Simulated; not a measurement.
All numbers below come from an electronic-structure code, DFT PBE, scalar-relativistic, plane waves, PAW. Settings: cutoff 420 eV, Γ-centred meshes spaced at most about 0.3 Å⁻¹, and about 0.25 Å⁻¹ or finer for metals (2π included), Gaussian smearing. No spin polarisation.

These are static total energies at zero pressure.

Question: Which of these relaxed structures of MoW4 is the lowest in energy?
A. Space group P4/nmm (No. 129), tetragonal, a = 3.179 Å, c = 15.902 Å. Around Mo lie 4 Mo at 2.74 Å, 4 W at 2.75 Å, 2 W at 3.16–3.18 Å and 4 Mo at 3.18 Å; around W on its first site lie 8 W at 2.76 Å, 1 Mo at 3.18 Å and 5 W at 3.18–3.19 Å; W on its second site has 8 W at 2.76 Å and 6 W at 3.18–3.19 Å; W on its third site has 4 Mo at 2.75 Å, 4 W at 2.76 Å, 1 Mo at 3.16 Å and 5 W at 3.18–3.19 Å; 1 more site not described.
B. Space group R-3m (No. 166), trigonal, a = 3.001 Å, c = 31.744 Å. Mo is surrounded by 6 W at 2.72 Å and 6 Mo at 3.00 Å; W on its first site is surrounded by 6 W at 2.74–2.75 Å and 6 W at 3.00 Å; W on its second site is surrounded by 3 Mo at 2.72 Å, 3 W at 2.74 Å and 6 W at 3.00 Å.

Answer: A. The other, B, lies 0.40 eV/atom higher. Counting all near atoms (those within 1.25 times the shortest distance at each site; a plus sign parts nearer from farther groups): A has Mo 8+6, W 8+6; B has Mo 6+6, W 12. Both come from invented guesses.

Spin–orbit coupling, which can matter for W, is left out. Cells relaxed within their symmetry can be saddle points. Some candidate types were left out of the draw beforehand, so a known form may be missing.
